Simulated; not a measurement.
## SnSe₂ and its competing phases

The calculation used an electronic-structure code, DFT PBE+D3(BJ), scalar-relativistic, plane waves, PAW. All cells share a 420 eV cutoff and Γ-centred k meshes spaced at most about 0.3 Å⁻¹ (2π included). No spin polarisation.

Formation energies are uncorrected and refer to the elements' standard structures at the same level. The references include grey tin.

Temperature and zero-point effects are left out.

The competitors are the elements and 2 reference phases of this chemical system (from databases or known types: SnSe, SnSe2), relaxed at the same level; other known phases may be missing.

The candidate was reached from: sheets of the CrS2 type stacked in turn, changed on relaxing.

```
CELL_PARAMETERS angstrom
3.31927 -1.91589 0.00000
3.31927 1.91589 0.00000
-2.23349 0.00000 6.19946
ATOMIC_POSITIONS crystal
Sn 0.50000 0.50000 0.50000
Se 0.74686 0.74686 0.24314
Se 0.25315 0.25315 0.75686
```

Q: Where does it stand against these competitors?

A: Not the lowest form: another structure of the same formula lies lower. Its formation energy is -0.357 eV/atom. The lowest competing phase at this composition is this:

```
phase      space group             source  share of atoms  ΔE_f (eV/atom)
SnSe2  P-3m1 (No. 164)  Materials Project          1.0000          -0.370
```

The candidate lies 13 meV/atom above this phase. The candidate matches no cell in the subsets of the Crystallography Open Database and the Materials Project at hand. Such a margin is small enough for a metastable phase. Checks: phonons real on a 2×2×1 q mesh, imaginary between its points (to 39i cm⁻¹, which can come from the interpolation).
